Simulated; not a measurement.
## All-electron runs on LaN

Structure: LaN in a typed cell, space group P4/nmm, 4 atoms, 18.72 Å³ an atom.

```xyz
4
Lattice="0.0000 5.3100 5.3100 2.6550 0.0000 2.6550 2.6550 0.0000 -2.6550" Properties=species:S:1:pos:R:3 pbc="T T T"
La    0.0000   -0.0174    0.0000
N     2.6550    2.7150    2.6550
La    0.0000    2.6724    2.6550
N     2.6550    5.2500    5.3100
```

Calculated by all-electron LAPW (development build of 0.2): PBE, scalar-relativistic, point nuclei, basis target 0.25 meV an atom. Sampling: 4×8×8 Γ-centred k-points, Fermi–Dirac smearing of 0.1 eV. No spin polarisation. The k mesh is on the coarse side. Atoms are numbered as listed.

Forces in eV/Å:
```
La1  0.000  0.003  0.000
N2   0.000 -0.023  0.000
La3  0.000 -0.003  0.000
N4   0.000  0.023  0.000
```

Pressure 0.00 GPa; stress xx yy zz yz xz xy (GPa, compression positive): -0.13 0.27 -0.13 0.00 0.00 0.00.

(1) Switch to Dirac core shells (La 2p 3d 3p) and a basis target of 0.025 meV, geometry and mesh held. What moves?

Answers

(1) The pressure goes from 0.00 to 0.01 GPa (+0.005), and the forces stay within 0.001 eV/Å.

Of two timed runs behind this (PBE single point; inputs of 4 atoms), the shorter took 34 s of wall time and the longer 91 s, on one thread (processor not recorded). Launch command: `dft run in.yaml --backend cpu --pin off --plain --threads 1 --events-out e.ndjson --runs-dir o`. The hosts were shared with other jobs.
